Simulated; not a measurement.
Ir, omega (AlB2-type): geometry optimisation

These are results of DFT, r2SCAN, plane waves (500 eV) with PAW, scalar-relativistic, not measurements. (PAW data from PBE, frozen cores regenerated.)

k-point mesh 9×9×12, Fermi-Dirac smearing 0.05 eV, starting moments 1.00 ×3 μB. Cell and atoms relax.

Starting structure:

```yaml
crystal:
  lattice:
    - [4.3081096287, 0.0, 0.0]
    - [-2.1540548143, 3.7309323807, 0.0]
    - [0.0, 0.0, 2.6408712024]
  atoms:
    - { symbol: Ir, position: [0.0, 0.0, 0.0], spin: 1.0 }
    - { symbol: Ir, position: [0.3333333333, 0.6666666667, 0.5], spin: 1.0 }
    - { symbol: Ir, position: [0.6666666667, 0.3333333333, 0.5], spin: 1.0 }
hamiltonian:
  xc: r2scan
  pseudopotentials:
    kind: paw
    paw:
      Ir: "pseudopotentials/Ir.paw"
basis:
  ecutwfc: 500
  fft_grid_basis: typed
kpoints:
  mp_grid: { grid: [9, 9, 12], shift: [0, 0, 0] }
magnetization:
  spin_polarized: true
scf:
  occupations: { method: fermi_dirac, width: 0.05 }
relax:
  max_steps: 60
  f_tol: 0.01
  cell: {}
```

Problem. What cell does the relaxation end in?

Solution. P6/mmm with a = 4.348 Å, c = 2.684 Å (c/a = 0.617); 14.65 Å³ per atom against 14.15 at the start (3.5 %).

Problem. How much energy does the relaxation gain?

Solution. 20.2 meV per atom.

Problem. Which magnetic state does it end in?

Solution. non-magnetic.

A run of the r2SCAN relaxation behind this (3 atoms in its input) took 2.2 min on 2 threads of Intel Xeon 6975P-C (Granite Rapids), with a peak memory of 0.61 GiB. The command was `dft run input.yaml --threads 2 --pin off --max-ram 6144MiB --backend cpu --events-out ev --progress --plain --runs-dir out`. The host was shared with other jobs. The program was a development build.
